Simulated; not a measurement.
Input

```yaml
crystal:
  lattice:
    - [5.1521888489, 0.0, 0.0]
    - [-2.5760944244, 4.4619264282, 0.0]
    - [0.0, 0.0, 8.3260705106]
  atoms:
    - { symbol: Hg, position: [0.3333333333, 0.6666666667, 0.25] }
    - { symbol: Hg, position: [0.6666666667, 0.3333333333, 0.75] }
hamiltonian:
  xc: rpbe
  pseudopotentials:
    kind: paw
    paw:
      Hg: "pseudopotentials/Hg.paw"
basis:
  ecutwfc: 420
  fft_grid_basis: typed
kpoints:
  mp_grid: { grid: [12, 12, 7], shift: [0, 0, 0] }
magnetization:
  spin_polarized: false
scf:
  occupations: { method: fermi_dirac, width: 0.1 }
output:
  write_density: true
  write_potential: true
  elf: true
  volumetric_format: npy
```

Terminal output

```
Engine: dft, aarch64-unknown-linux-gnu
Pseudopotentials: kind: paw
Pseudopotential: Hg, paw, valence charge 20, recommended cutoff 420 eV (normal) 
Functional definition: RPBE
  parameter kappa = 0.804
  parameter beta = 0.06672455060314922
  exchange = rpbe_x(kappa = kappa, mu = beta*pi^2/3)
  correlation = pbe_c(beta = beta)
Crystal: 2 atoms, lattice volume = 191.405 Å³
Basis set: ecut = 420 eV, 3753 PW (Γ)
Bands: 24, of which v1, the nominal top of the filled ones, is band 20 counted from 1 (19 counted from 0)
Symmetry: 24 space group operations
Space group: P63/mmc (ITA 194), of the structure as read, at distance tolerance 5.8e-5 Å
k-points: 76 of 1008
Non-local potential: Hg, projectors of the file, l = 0: 3, l = 1: 2, l = 2: 2, l = 3: 1
PAW form: soft (Blöchl's): semilocal exchange-correlation on the pseudo side does not see the compensation charge
PAW frozen core: Hg, regenerated for the run's functional, and the local potential with it (the file was generated under x = pbe(κ = 0.804, μ = 0.2195149727645171), c = pbe(β = 0.06672455060314922))
PAW one-centre angular grid: Hg, 590 points (default); XC on 64 Gauss nodes
Initial density: superposition of atomic densities (neutral atoms: chi_scale 0, normalization atom), corrected by the library's trained network
Initial wavefunctions: pseudopotential atomic-orbital guess
Functional: x = rpbe, c = pbe(β = 0.06672455060314922)
SCF iter   1: F=—  HF=-27656.634311 eV  |F-HF|=—  |Δ(HF+E_count)|=         —  Δρ=1.05e-3  dr2=3.28e-3  ethr=1.77e-3  ⟨swp⟩=5.4  Hψ=7490  notcnv=0
SCF iter   2: F=—  HF=-27656.634021 eV  |F-HF|=—  |Δ(HF+E_count)|=   2.90e-4  Δρ=3.23e-4  dr2=3.29e-4  ethr=8.20e-6  ⟨swp⟩=2.0  Hψ=3329  notcnv=0
SCF iter   3: F=—  HF=-27656.633928 eV  |F-HF|=—  |Δ(HF+E_count)|=   9.26e-5  Δρ=1.36e-4  dr2=4.87e-5  ethr=8.22e-7  ⟨swp⟩=2.1  Hψ=2728  notcnv=0
SCF iter   4: F=—  HF=-27656.633850 eV  |F-HF|=—  |Δ(HF+E_count)|=   7.80e-5  Δρ=2.87e-5  dr2=1.73e-6  ethr=1.22e-7  ⟨swp⟩=2.0  Hψ=2736  notcnv=0
iter 5 did not close the SCF: its close was put off for the readings that it lacked (scf_convergence_deferred on its scf_iter line)
SCF iter   5: F=-27656.633849 eV  HF=-27656.633849 eV  |F-HF|=5.18e-8  |Δ(HF+E_count)|=   8.01e-7  Δρ=6.71e-6  dr2=6.34e-8  ethr=4.33e-9  ⟨swp⟩=2.0  Hψ=2736  notcnv=0
SCF iter   6: F=-27656.633849 eV  HF=-27656.633849 eV  |F-HF|=9.17e-10  |Δ(HF+E_count)|=   1.11e-8  Δρ=9.76e-7  dr2=2.63e-9  ethr=1.58e-10  ⟨swp⟩=1.0  Hψ=5351  notcnv=0
SCF 1 converged in 6 iterations: F = -27656.633849 eV  dr2 = 2.63e-9
WARN: The input density's exchange-correlation potential varies sharply where the density is thin. Do not read a vacuum level from v_tot or v_xc, or from such a field of the output density. On a cell that repeats whose density bears no net charge and no dipole along the vacuum's axis use v_es (v_loc + v_h of the components); under efield.dipole_correction with no amplitude use v_es + v_field, which holds any external_charges[].barrier, or the levels of the report's work_function block, which leave it out; under a non-zero efield.amplitude the vacuum is tilted and has no level; on a cell that repeats and bears such a dipole with no correction it is tilted too, and efield.dipole_correction with no amplitude gives each side of its ramp a level where efield: is served; in a cell that repeats whose density bears a net charge (total_charge, or a fill off its count) it is curved and has none; of a slab under crystal.periodic whose density bears no net charge use v_es, which has a level on each side, short of where the two are joined; of another it falls or rises all the way out and has none; of a slab beside external_charges read slab_vacuum_level instead, which it has where they leave it neutral. The grid or the basis barely resolves most such structure, and the values can differ between equally converged runs; as a rule a tighter scf.convergence.dr2_threshold does not remove it. Where the density itself ripples (under the LDA too) a higher basis.ecutwfc lessens it. The files hold the spikes' plane waves up to the density's cutoff. Files: v_tot and the like, and their columns of v_z.tsv (output.write_potential); v_xc and the like, and their columns of v_comp_z.tsv (output.write_potential_components); where files of the output density stand in their place, no point of their own thin density is over the threshold below, and this is of outcome.potential() and, of a run that writes arrays (npy), the arrays of these names. Measured: with its Gaussian average of σ = 0.25 Å subtracted twice, the exchange-correlation potential is over 0.1 eV at 458 of the grid points where the equally averaged density (valence and model cores) is under 1e-3 e/Å³, and 1.80 eV at the most among them, at an averaged density of 7.8e-4 e/Å³. See output.write_potential in the manual, Limitations
SCF converged after 6 iterations
Free energy (F): -27656.633849 eV
Harris-Foulkes:  -27656.633849 eV  (|F-HF|=9.17e-10)
Internal energy: -27656.633849 eV  (E = F + TS)
E sigma→0 (E₀):  -27656.633849 eV
Fermi energy:    0.401476 eV
--- Per-component energies (eV) ---
  E_band       = -1304.760891
  E_kinetic    = 1211.657933
  E_local      = -8778.964999  (includes V_loc(G=0)·N_el)
  E_nonlocal   = 144.625260
  E_hartree    = 3766.129354
  E_xc         = -441.073624
  E_vxc        = -522.399082  (∫ρ·V_xc dr)
  E_paw        = -19922.111141  (= ΣΔE_a)
  E_vpaw       = -891.944988  (= ΣTr[D̂ρ^β])
  E_aug_tail   = 0.001892  (compensation charges beyond the density's cutoff)
  E_ewald      = -3636.783736
  E_core_change = -0.114787  (= ΣΔE_core)
  E_smearing   = -0.000000  (= −TS)
  E_closure    = -0.000000  (closes the sum)
  Σ components = -27656.633849   (vs F -27656.633849, Δ=0.00e0)
--- Band table (eV; the first three rows and the last of 76) ---
  k-point 0: bands = ["-113.2160", "-113.2160", "-61.7059", "-61.7059", "-61.7059", "-61.7059", "-61.7058", "-61.7058", "-5.1754", "-5.1752", "-5.1723", "-5.1723", "-5.1698", "-5.1698", "-5.1652", "-5.1652", "-5.1420", "-5.1420", "-2.7423", "-2.0087", "2.3344", "5.5641", "5.5641", "6.0583"]
  k-point 1: bands = ["-113.2160", "-113.2160", "-61.7059", "-61.7059", "-61.7059", "-61.7059", "-61.7058", "-61.7058", "-5.1753", "-5.1750", "-5.1736", "-5.1736", "-5.1704", "-5.1704", "-5.1626", "-5.1626", "-5.1427", "-5.1427", "-2.7142", "-2.0572", "2.4606", "5.5811", "5.5872", "5.5872"]
  k-point 2: bands = ["-113.2160", "-113.2160", "-61.7059", "-61.7059", "-61.7059", "-61.7059", "-61.7058", "-61.7058", "-5.1750", "-5.1749", "-5.1749", "-5.1748", "-5.1720", "-5.1720", "-5.1577", "-5.1577", "-5.1447", "-5.1447", "-2.6322", "-2.1835", "2.8181", "4.7921", "5.6527", "5.6527"]
  k-point 75: bands = ["-113.2160", "-113.2160", "-61.7059", "-61.7059", "-61.7059", "-61.7059", "-61.7058", "-61.7058", "-5.1780", "-5.1780", "-5.1692", "-5.1594", "-5.1566", "-5.1561", "-5.1561", "-5.1551", "-5.1411", "-5.1411", "-1.8494", "-1.8494", "2.9764", "2.9764", "3.2094", "3.4705"]
```

Cost: the run behind this (2 atoms in its input) took 6 s of wall time on 2 threads (processor not recorded). The program was a development build.
